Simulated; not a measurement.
# CrB (Fm-3m): a series of runs, part 2 of 2

Earlier steps stand in the parts before.

### 4 Relaxation of cell and atoms, r2SCAN+D3(BJ)-ATM, collinear spin, ferromagnetic start

Input file input.yaml:

```yaml
crystal:
  lattice:
    - [0.0, 2.07968, 2.07968]
    - [2.07968, 0.0, 2.07968]
    - [2.07968, 2.07968, 0.0]
  atoms:
    - { symbol: Cr, position: [0.5, 0.5, 0.5], spin: 3.0 }
    - { symbol: B, position: [0.0, 0.0, 0.0] }
hamiltonian:
  xc: r2scan
  pseudopotentials: { kind: paw }
  dispersion: d3bjatm
magnetization:
  spin_polarized: true
kpoints:
  mp_grid: { grid: [11, 11, 11] }
scf:
  occupations: { method: fermi_dirac, width: 0.05 }
output:
  forces: true
  stress: true
  eigenvalues: true
relax:
  f_tol: 0.01
  max_steps: 40
  cell: { stress_tol: 0.05 }
```

The run is started by

```bash
$ dft run input.yaml --threads 2 --pin off --max-ram 5632MiB --backend cpu --events-out ev --progress --plain --runs-dir out
```

It took 25 s on 2 threads of Arm Neoverse V1, shared host; peak memory 0.38 GiB.

The run converged. Its results:

```
Free energy                            : -3539.3941 eV
Relaxed volume                         : 8.86 Å³/atom
Relaxed cell                           : a = 2.926 Å, b = 2.926 Å, c = 2.926 Å, α = 60.00°, β = 60.00°, γ = 60.00°
Space group after relaxing (to 0.05 Å) : Fm-3m (No. 225)
Energy gained by relaxing              : 1.5 meV/atom
Ionic steps                            : 6
Pressure after relaxing                : 0.0 GPa
Band gap on the k mesh                 : none (metal or under the smearing width)
Net moment                             : 0.47 μB per cell
Absolute moment                        : 0.61 μB per cell
Site moments                           : Cr +0.48; B -0.06 μB
```

Step by step:
| step | energy change (eV) | largest force (eV/Å) | volume (Å³) |
| --- | --- | --- | --- |
| 1 | 0.0000 | 0.0000 | 17.99 |
| 2 | -0.0021 | 0.0000 | 17.87 |
| 3 | -0.0023 | 0.0000 | 17.57 |
| 4 | -0.0032 | 0.0000 | 17.72 |
| 5 | -0.0032 | 0.0000 | 17.71 |
| 6 | -0.0031 | 0.0000 | 17.71 |

Final structure:
```
CELL_PARAMETERS angstrom
0.00000 2.06893 2.06893
2.06893 0.00000 2.06893
2.06893 2.06893 0.00000
ATOMIC_POSITIONS crystal
Cr 0.50000 0.50000 0.50000
B 0.00000 0.00000 0.00000
```

Levels at points of the mesh, in eV from the Fermi level:
Spin up:
```csv
k point,band 5,band 6,band 7,band 8,band 9,band 10,band 11,band 12,band 13,band 14
"(0.00, 0.00, 0.00)",-12.73,-1.65,-1.65,-1.65,-0.90,-0.90,4.61,4.61,4.61,15.46
```
Spin down:
| k point | band 4 | band 5 | band 6 | band 7 | band 8 | band 9 | band 10 | band 11 | band 12 | band 13 |
| --- | --- | --- | --- | --- | --- | --- | --- | --- | --- | --- |
| (0.00, 0.00, 0.00) | -44.51 | -12.79 | -0.90 | -0.90 | -0.90 | -0.44 | -0.44 | 4.43 | 4.43 | 4.43 |

Caveat: the magnetic or orbital state may not be the lowest; the plane-wave basis is chosen anew once the cell has moved, so the energies of steps on either side of that aren't comparable; a cell with one magnetic atom can't hold antiferromagnetic order, which such compounds often take; pairwise dispersion overbinds metals, which lowers pressure and volume; the PAW data sets come from PBE, with cores solved anew for the run's functional, which leaves a small shift of forces and pressure.

### 5 Relaxation of cell and atoms, r2SCAN+D4, collinear spin, ferromagnetic start

input.yaml, as its differences from that of step 4:

```diff
@@ -11,3 +11,3 @@
   pseudopotentials: { kind: paw }
-  dispersion: d3bjatm
+  dispersion: d4
 magnetization:
@@ -22,2 +22,6 @@
   eigenvalues: true
+  write_density: true
+  write_potential: true
+  elf: true
+  volumetric_format: npy
 relax:
```

The run is started by

```bash
$ dft run input.yaml --threads 2 --pin off --max-ram 5632MiB --backend cpu --events-out ev --progress --plain --runs-dir out
```

It took 28 s on 2 threads of Arm Neoverse V1, shared host; peak memory 0.37 GiB.

It converged, with:

- Free energy: -3539.4304 eV
- Relaxed volume: 8.83 Å³/atom
- Relaxed cell: a = 2.923 Å, b = 2.923 Å, c = 2.923 Å, α = 60.00°, β = 60.00°, γ = 60.00°
- Space group after relaxing (to 0.05 Å): Fm-3m (No. 225)
- Energy gained by relaxing: 2.3 meV/atom
- Ionic steps: 6
- Pressure after relaxing: 0.0 GPa
- Band gap on the k mesh: none (metal or under the smearing width)
- Net moment: 0.46 μB per cell
- Absolute moment: 0.60 μB per cell
- Site moments: Cr +0.47; B -0.06 μB

The path:
```csv
step,energy change (eV),largest force (eV/Å),volume (Å³)
1,0.0000,0.0000,17.99
2,-0.0033,0.0000,17.83
3,-0.0042,0.0000,17.53
4,-0.0049,0.0000,17.64
5,-0.0049,0.0000,17.65
6,-0.0047,0.0000,17.65
```

Final structure:
```xyz
2
Lattice="0.0000 2.0666 2.0666 2.0666 0.0000 2.0666 2.0666 2.0666 0.0000" Properties=species:S:1:pos:R:3 pbc="T T T"
Cr    2.0666    2.0666    2.0666
B     0.0000    0.0000    0.0000
```

Levels at points of the mesh, in eV from the Fermi level:
Spin up:
```tsv
k point	band 7	band 8	band 9	band 10	band 11	band 12
(0.00, 0.00, 0.00)	-1.66	-1.66	-0.90	-0.90	4.61	4.61
```
Spin down:
```csv
k point,band 6,band 7,band 8,band 9,band 10,band 11
"(0.00, 0.00, 0.00)",-0.92,-0.92,-0.92,-0.45,-0.45,4.43
```

Caveat: the magnetic or orbital state may not be the lowest; the plane-wave basis is chosen anew once the cell has moved, so the energies of steps on either side of that aren't comparable; a cell with one magnetic atom can't hold antiferromagnetic order, which such compounds often take; pairwise dispersion overbinds metals, which lowers pressure and volume; the PAW data sets come from PBE, with cores solved anew for the run's functional, which leaves a small shift of forces and pressure.

### 6 Relaxation of cell and atoms, r2SCAN+rVV10, collinear spin, ferromagnetic start

input.yaml, as its differences from that of step 5:

```diff
@@ -11,3 +11,3 @@
   pseudopotentials: { kind: paw }
-  dispersion: d4
+  dispersion: rvv10
 magnetization:
@@ -22,6 +22,2 @@
   eigenvalues: true
-  write_density: true
-  write_potential: true
-  elf: true
-  volumetric_format: npy
 relax:
```

Potentials or basis: built-in PAW.

The run is started by

```bash
$ dft run input.yaml --threads 2 --pin off --max-ram 5632MiB --backend cpu --events-out ev --progress --plain --runs-dir out
```

Wall time 27 s (2 threads of Arm Neoverse V1, shared host); peak memory 0.38 GiB.

It converged, with:

| Item | Value |
| --- | --- |
| Free energy | -3538.2564 eV |
| Relaxed volume | 8.87 Å³/atom |
| Relaxed cell | a = 2.927 Å, b = 2.927 Å, c = 2.927 Å, α = 60.00°, β = 60.00°, γ = 60.00° |
| Space group after relaxing (to 0.05 Å) | Fm-3m (No. 225) |
| Energy gained by relaxing | 1.3 meV/atom |
| Ionic steps | 6 |
| Pressure after relaxing | 0.0 GPa |
| Band gap on the k mesh | none (metal or under the smearing width) |
| Net moment | 0.47 μB per cell |
| Absolute moment | 0.61 μB per cell |
| Site moments | Cr +0.48; B -0.06 μB |

Step by step:
```csv
step,energy change (eV),largest force (eV/Å),volume (Å³)
1,0.0000,0.0000,17.99
2,-0.0018,0.0000,17.87
3,-0.0024,0.0000,17.65
4,-0.0027,0.0000,17.73
5,-0.0027,0.0000,17.74
6,-0.0026,0.0000,17.74
```

Final structure:
```yaml
crystal:
  lattice:
    - [0.00000, 2.06996, 2.06996]
    - [2.06996, 0.00000, 2.06996]
    - [2.06996, 2.06996, 0.00000]
  atoms:
    - { symbol: Cr, position: [0.50000, 0.50000, 0.50000] }
    - { symbol: B, position: [0.00000, 0.00000, 0.00000] }
```

Levels at points of the mesh, in eV from the Fermi level:
Spin up:
```csv
k point,band 6,band 7,band 8,band 9,band 10,band 11,band 12,band 13
"(0.00, 0.00, 0.00)",-1.65,-1.65,-1.65,-0.90,-0.90,4.60,4.60,4.60
```
Spin down:
| k point | band 6 | band 7 | band 8 | band 9 | band 10 | band 11 |
| --- | --- | --- | --- | --- | --- | --- |
| (0.00, 0.00, 0.00) | -0.90 | -0.90 | -0.90 | -0.44 | -0.44 | 4.42 |

Caveat: the magnetic or orbital state may not be the lowest; the plane-wave basis is chosen anew once the cell has moved, so the energies of steps on either side of that aren't comparable; a cell with one magnetic atom can't hold antiferromagnetic order, which such compounds often take; pairwise dispersion overbinds metals, which lowers pressure and volume; the PAW data sets come from PBE, with cores solved anew for the run's functional, which leaves a small shift of forces and pressure.

### 7 The runs side by side

| level | gap on the mesh (eV) | pressure (GPa) | moment (μB) | relaxed volume (Å³/atom) |
| --- | --- | --- | --- | --- |
| r2SCAN | none | 0.0 | 0.49 | 8.92 |
| r2SCAN+D3(BJ) | none | 0.0 | 0.46 | 8.81 |
| r2SCAN+D3(BJ)-ATM | none | 0.0 | 0.47 | 8.86 |
| r2SCAN+D4 | none | 0.0 | 0.46 | 8.83 |
| r2SCAN+rVV10 | none | 0.0 | 0.47 | 8.87 |

Alike in all rows: task relaxation of cell and atoms; potentials or basis built-in PAW; spin collinear, ferromagnetic start; cell relaxed; k mesh 11 × 11 × 11; cutoff (eV) 500; smearing fermi-dirac 0.05 eV.

Caveats: the magnetic or orbital state may not be the lowest; the plane-wave basis is chosen anew once the cell has moved, so the energies of steps on either side of that aren't comparable; a cell with one magnetic atom can't hold antiferromagnetic order, which such compounds often take; the PAW data sets come from PBE, with cores solved anew for the run's functional, which leaves a small shift of forces and pressure; pairwise dispersion overbinds metals, which lowers pressure and volume (some runs); the dispersion damping was fitted for another functional or another form of the correction (some runs).

Total energies depend on the potentials used, so only differences within one code and one set of settings carry meaning.
